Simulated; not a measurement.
Input

```yaml
crystal:
  lattice:
    - [0.0, 1.8057818448, 1.8057818448]
    - [1.8057818448, 0.0, 1.8057818448]
    - [1.8057818448, 1.8057818448, 0.0]
  atoms:
    - { symbol: Fe, position: [0.0, 0.0, 0.0], spin: 2.5 }
hamiltonian:
  xc: rpbe
  pseudopotentials:
    kind: paw
    paw:
      Fe: "pseudopotentials/Fe.paw"
basis:
  ecutwfc: 420
  fft_grid_basis: typed
kpoints:
  mp_grid: { grid: [15, 15, 15], shift: [0, 0, 0] }
magnetization:
  spin_polarized: true
scf:
  occupations: { method: fermi_dirac, width: 0.05 }
relax:
  max_steps: 60
  f_tol: 0.01
  cell: {}
```

Terminal output

```
Engine: dft, aarch64-unknown-linux-gnu
Pseudopotentials: kind: paw
Pseudopotential: Fe, paw, valence charge 16, recommended cutoff 420 eV (normal) 
Functional definition: RPBE
  parameter kappa = 0.804
  parameter beta = 0.06672455060314922
  exchange = rpbe_x(kappa = kappa, mu = beta*pi^2/3)
  correlation = pbe_c(beta = beta)
Crystal: 1 atoms, lattice volume = 11.777 Å³
Basis set: ecut = 420 eV, 259 PW (Γ), exchange–correlation on 36×36×36 points (8 copies of the dense FFT grid, shifted against one another)
Bands: 14, of which v1, the nominal top of the filled ones, is band 8 counted from 1 (7 counted from 0)
Symmetry: 48 space group operations
Space group: Fm-3m (ITA 225), of the structure as read, at distance tolerance 2.3e-5 Å
Magnetic group: BNS 225.116 (UNI 1618), of the structure as read, at distance tolerance 2.3e-5 Å
k-points: 120 of 3375
Non-local potential: Fe, projectors of the file, l = 0: 3, l = 1: 2, l = 2: 3, l = 3: 1
PAW form: soft (Blöchl's): semilocal exchange-correlation on the pseudo side does not see the compensation charge
PAW frozen core: Fe, regenerated for the run's functional, and the local potential with it (the file was generated under x = pbe(κ = 0.804, μ = 0.2195149727645171), c = pbe(β = 0.06672455060314922))
PAW one-centre angular grid: Fe, 590 points (default); XC on 64 Gauss nodes
Initial density: superposition of atomic densities (chi_scale 0.1, normalization cell)
Starting moments: Σ|m| = 2.5 μB on 1 of 1 site
Initial wavefunctions: pseudopotential atomic-orbital guess
Functional: x = rpbe, c = pbe(β = 0.06672455060314922)
SCF iter   1: F=—  HF=-4485.090777 eV  |F-HF|=—  |Δ(HF+E_count)|=         —  Δρ=8.01e-2 (↑5.16e-2 ↓8.01e-2)  dr2=1.31e0  dr2_m=4.70e-2  M=2.289 μB ∫|m|=2.328 μB  β_m=0.30  ethr=3.10e-3  ⟨swp⟩=4.7  Hψ=15959  notcnv=0
Mixer restart at iter 1: flushing history
SCF iter   2: F=—  HF=-4484.565755 eV  |F-HF|=—  |Δ(HF+E_count)|=   5.25e-1  Δρ=4.82e-2 (↑4.82e-2 ↓2.65e-2)  dr2=4.38e-2  dr2_m=1.41e-1  M=2.441 μB ∫|m|=2.490 μB  β_m=0.29  ethr=3.10e-3  ⟨swp⟩=3.1  Hψ=8308  notcnv=0  defer=198
SCF iter   3: F=—  HF=-4484.806364 eV  |F-HF|=—  |Δ(HF+E_count)|=         —  Δρ=6.05e-2 (↑6.05e-2 ↓4.83e-2)  dr2=1.54e-2  dr2_m=3.14e-1  M=2.654 μB ∫|m|=2.715 μB  β_m=0.29  ethr=2.74e-4  ⟨swp⟩=3.2  Hψ=6818  notcnv=0  defer=198
Mixer restart at iter 3: flushing history
SCF iter   4: F=—  HF=-4484.931994 eV  |F-HF|=—  |Δ(HF+E_count)|=   1.26e-1  Δρ=4.05e-2 (↑4.05e-2 ↓3.59e-2)  dr2=4.11e-3  dr2_m=1.55e-1  M=2.639 μB ∫|m|=2.711 μB  β_m=0.60  ethr=9.62e-5  ⟨swp⟩=2.6  Hψ=6369  notcnv=0  defer=200
...
SCF iter   5: F=—  HF=-4485.148508 eV  |F-HF|=—  |Δ(HF+E_count)|=   5.15e-8  Δρ=4.71e-6 (↑2.84e-6 ↓4.71e-6)  dr2=5.44e-10  dr2_m=1.54e-9  M=2.650 μB ∫|m|=2.788 μB  β_m=0.87  ethr=3.75e-11  ⟨swp⟩=2.2  Hψ=4997  notcnv=0
SCF iter   6: F=—  HF=-4485.148508 eV  |F-HF|=—  |Δ(HF+E_count)|=   7.36e-9  Δρ=9.82e-7 (↑9.82e-7 ↓8.25e-7)  dr2=3.01e-10  dr2_m=2.82e-12  M=2.650 μB ∫|m|=2.787 μB  β_m=0.93  ethr=3.40e-12  ⟨swp⟩=2.1  Hψ=5392  notcnv=0
SCF iter   7: F=—  HF=-4485.148506 eV  |F-HF|=—  |Δ(HF+E_count)|=   1.78e-6  Δρ=4.41e-7 (↑4.41e-7 ↓2.91e-7)  dr2=4.70e-11  dr2_m=1.38e-12  M=2.650 μB ∫|m|=2.787 μB  β_m=0.96  ethr=1.88e-12  ⟨swp⟩=2.4  Hψ=5225  notcnv=0
SCF iter   8: F=—  HF=-4485.148506 eV  |F-HF|=—  |Δ(HF+E_count)|=  2.91e-11  Δρ=1.75e-7 (↑1.75e-7 ↓2.34e-8)  dr2=2.82e-12  dr2_m=9.60e-13  M=2.650 μB ∫|m|=2.787 μB  β_m=0.98  ethr=1.00e-12  ⟨swp⟩=1.4  Hψ=3808  notcnv=0
SCF iter   9: F=-4485.148506 eV  HF=-4485.148506 eV  |F-HF|=1.82e-12  |Δ(HF+E_count)|=  5.46e-12  Δρ=6.28e-8 (↑6.28e-8 ↓6.21e-8)  dr2=1.45e-12  dr2_m=2.86e-14  M=2.650 μB ∫|m|=2.787 μB  ethr=1.00e-12  ⟨swp⟩=3.4  Hψ=11688  notcnv=0
SCF 5 converged in 9 iterations: F = -4485.148506 eV  dr2 = 1.45e-12
relax step   5: F+E_penalty+E_count = -4485.14850613 eV  Δ(F+E_penalty+E_count) = -5.022e-4 eV  max|allowed force component| = 0.000e0 eV/Å  Δτ_max = 0.0000 Å  P = +0.021 GPa  Ω = 12.461 Å³  stress off target by 2.14e-2 GPa  SCF on the basis re-selected at this cell (its energy is not comparable with the rows above)  (9 SCF iters)
basis re-selected at this cell: Δ(F+E_penalty+E_count) = -5.022e-4 eV, ΔP = +0.027 GPa vs the last step (what re-selecting the basis moved, of the pressure what is left beyond the Pulay correction that the steps carried, after the strain that the cell walked since its last selection, with what the two solves' SCF thresholds leave and, on support functions, any second-order correction that the steps lacked; it is no measure of the basis error at this ecutwfc). This SCF's stress stands 2.14e-2 GPa from its target on what of the cell is left free (relax.cell.stress_tol is 5.00e-2 GPa) and its largest allowed force component is 0.00e0 eV/Å (relax.f_tol is 1.00e-2 eV/Å): within both
SCF converged after 9 iterations
Magnetization: 2.6498 μB (9.3249 up, 6.6751 down)
Absolute magnetization: 2.7875 μB (∫|ρ↑−ρ↓|, with the PAW one-centre terms)
Spin contamination: 0.0548 ħ² per cell (⟨S²⟩ above its minimum at these occupations)
Per-site moments (μB) at R_I (Å): [(2.7093958549875574, 1.073456935988565)]
Free energy (F): -4485.148506 eV
Harris-Foulkes:  -4485.148506 eV  (|F-HF|=1.82e-12)
Internal energy: -4485.139904 eV  (E = F + TS)
E sigma→0 (E₀):  -4485.144205 eV
Entropy (-TS):   -0.008602 eV (-8.602 meV/atom)
Fermi energy:    16.957462 eV
--- Per-component energies (eV) ---
  E_band       = -238.885524
  E_kinetic    = 347.306982
  E_local      = -2178.569840  (includes V_loc(G=0)·N_el)
  E_nonlocal   = 220.530076
  E_hartree    = 911.387508
  E_xc         = -116.939977
  E_vxc        = -150.258178  (∫ρ·V_xc dr)
  E_paw        = -1372.593395  (= ΣΔE_a)
  E_vpaw       = -300.670582  (= ΣTr[D̂ρ^β])
  E_aug_tail   = 0.000929  (compensation charges beyond the density's cutoff)
  E_ewald      = -2296.214068
  E_core_change = -0.048119  (= ΣΔE_core)
  E_smearing   = -0.008602  (= −TS)
  E_closure    = 0.000000  (closes the sum)
  Σ components = -4485.148506   (vs F -4485.148506, Δ=0.00e0)
--- Forces (eV/Å), atoms counted from 1 ---
  atom   1  Fe    -0.00000000     0.00000000    -0.00000000
  max |Σ_I F_I| component: 7.40e-32 eV/Å
--- Stress (GPa, compression-positive) ---
        0.021391       0.000000       0.000000
        0.000000       0.021391       0.000000
        0.000000      -0.000000       0.021391
  P = ⅓ Tr σ = 0.0214 GPa (0.214 kbar)
--- Relaxed structure (4 steps of the walk, 4 accepted, 1 SCFs on fresh bases) ---
  F+E_penalty+E_count = -4485.14850613 eV   max|allowed force component| = 0.000e0 eV/Å   (the final SCF, on the basis selected at the relaxed cell)
  cell:  # Å, volume = 12.4614 Å³
    - [-9.951898487811198e-35, 1.8401180090890858, 1.8401180090890858]
    - [1.8401180090890858, -1.520650092461078e-34, 1.8401180090890858]
    - [1.8401180090890858, 1.8401180090890858, 8.240171959448338e-35]
  atoms:
    - { symbol: Fe, position: [0.0, 0.0, 0.0] }
```

The RPBE relaxation behind this took 6.9 s (wall time) on 2 threads (processor not recorded). The program was a development build.
